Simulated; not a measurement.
5 guesses for TiCl2F and where they end

Theory: DFT PBE, scalar-relativistic, plane waves, PAW. All cells share a 420 eV cutoff and Γ-centred k meshes spaced at most about 0.3 Å⁻¹ (about 0.25 or finer for metals, 2π included). Collinear spin in cells that started with moments and kept them past the coarse steps, no spin elsewhere.

Each guess was relaxed in cell and atoms at zero pressure, within the symmetry of its start. These are static total energies at zero pressure. Coordination counts Cl or F atoms around Ti (for each partner element, those within 1.25 times its shortest distance or 1.15 times the sum of covalent radii, where it is the nearest in units of that sum or under 1.3; a plus sign parts groups by distance over the sum of covalent radii).

| guess | made from | start group | V start (Å³/atom) | end group | V end (Å³/atom) | coordination at the end | gap on mesh (eV) | largest moment (μB) | E over the lowest end (meV/atom) |
| --- | --- | --- | --- | --- | --- | --- | --- | --- | --- |
| 1 | Gd2ZnAg type | P4/mmm | 21.9 | P4/mmm | 14.6 | Ti 8 | 0 | - | 715 |
| 2 | random cell | P4/mmm | 24.3 | P4/mmm | 24.2 | Ti 2 | 0 | 0.6 | 1410 |
| 3 | random cell | P-6m2 | 19.9 | ? | ? | ? | ? | ? | ? |
| 4 | ScAgSe2 type | P-3m1 | 19.1 | P-3m1 | 17.4 | Ti 8 | 0 | 0.7 | 0 |
| 5 | TbAgSn2 type | P4/mmm | 19.1 | P4/mmm | 15.4 | Ti 8 | 0 | 1.0 | 1014 |

Guess 3 as it starts:

```cif
data_structure
_symmetry_space_group_name_H-M 'P-6m2'
_symmetry_Int_Tables_number 187
_cell_length_a 4.5608
_cell_length_b 4.5608
_cell_length_c 4.4089
_cell_angle_alpha 90.000
_cell_angle_beta 90.000
_cell_angle_gamma 120.000
_cell_volume 79.42
loop_
_atom_site_label
_atom_site_type_symbol
_atom_site_symmetry_multiplicity
_atom_site_Wyckoff_symbol
_atom_site_fract_x
_atom_site_fract_y
_atom_site_fract_z
_atom_site_occupancy
Ti1 Ti 1 a 0.00000 0.00000 0.00000 1
Cl1 Cl 1 f 0.66667 0.33333 0.50000 1
Cl2 Cl 1 c 0.33333 0.66667 0.00000 1
F1 F 1 e 0.66667 0.33333 0.00000 1
```

Question: Predict the end of this guess and its energy over the lowest end.

Answer: It ends in space group P-6m2 (No. 187), with a = 4.144 Å, c = 5.560 Å, 20.7 Å³/atom and no gap, with moments up to 0.9 μB. It lies 0.75 eV/atom over the lowest end, above guess 1 and below guess 5. Counting Cl or F atoms around Ti, this end has Ti 3+3 and the lowest (guess 4) has Ti 8.

```
CELL_PARAMETERS angstrom
4.14366 0.00000 0.00000
-2.07183 3.58851 0.00000
0.00000 0.00000 5.56017
ATOMIC_POSITIONS crystal
Ti 0.00000 0.00000 0.00000
Cl 0.66667 0.33333 0.50000
Cl 0.33333 0.66667 0.00000
F 0.66667 0.33333 0.00000
```

Energies over the elements count from the elements' standard structures at the same level (Cl₂, F₂ as molecules), with no fitted energy shifts.

Question: Is the lowest end bound against the elements?

Answer: Yes: its formation energy is −1.89 eV/atom. It lies below the elements, which doesn't yet make it stable against other compounds or structures.

Weakly bound directions are ill-defined at this level, which has no dispersion term (P-6m2, P4/mmm at 24.2 Å³/atom), and this can change margins and order among such cells. In such compounds of Ti a zero gap at this level may well be an artefact, since no Hubbard U is applied. In P4/mmm at 14.6 Å³/atom an odd number of electrons in the primitive cell allows no gap without spin; a larger cell or a magnetic state could open one. The magnetic state reached may not be the lowest. Cells relaxed within their symmetry can be saddle points. A lower structure may well exist outside this small set. Some types were kept out of the candidates beforehand, so the set may lack a known form.

Run times: 5 of the runs behind this (PBE cell relaxation; inputs of 4 atoms) took 85 s to 3.8 min of wall time each (median 2.7 min), on one thread of Intel Xeon at 2.7 GHz. Launch command: `dft run input.yaml --threads 1 --pin off --max-ram 2560MiB --backend cpu --events-out ev --progress --plain --runs-dir out`. The hosts were shared, and the program was a development build.
